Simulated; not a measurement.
Input and command of a calculation (plane waves; scalar-relativistic PAW potentials unless the input names others):

```yaml
crystal:
  lattice:
    - [3.4398963304, 0.0, 0.0]
    - [-1.7199481652, 3.0398342944, 0.0]
    - [0.0, 0.0, 32.0]
  atoms:
    - { symbol: W, position: [0.0, 0.0, 0.5], spin: 2.0 }
    - { symbol: Te, position: [0.3333333333, 0.6666666667, 0.5569970952] }
    - { symbol: Te, position: [0.3333333333, 0.6666666667, 0.4430029048] }
  periodic: [true, true, false]
basis:
  ecutwfc: 420
kpoints:
  mp_grid: { grid: [12, 12, 1] }
hamiltonian:
  xc: pbe
  dispersion: d3bj
scf:
  occupations: { method: gaussian, width: 0.02 }
  max_iter: 50
output:
  forces: true
  eigenvalues: true
  stress: true
relax:
  adjacent_minimum: "off"
  f_tol: 0.01
  max_steps: 40
```

```bash
dft run input.yaml --threads 1 --pin off --max-ram 2560MiB --backend cpu --events-out ev --progress --plain --runs-dir out
```

Problem. Will this input run?

Solution. The program refuses it, because of a moment without spin polarisation (crystal.atoms[0].spin: not typed → 2.0). Without that key it is accepted.

Abridged log:
```
Error: inconsistent input (magnetization.spin_polarized): false but per-atom `spin:`, `per_species`, `initial_magnetization`, `magnetic_field`, or `spin_locking` is set
```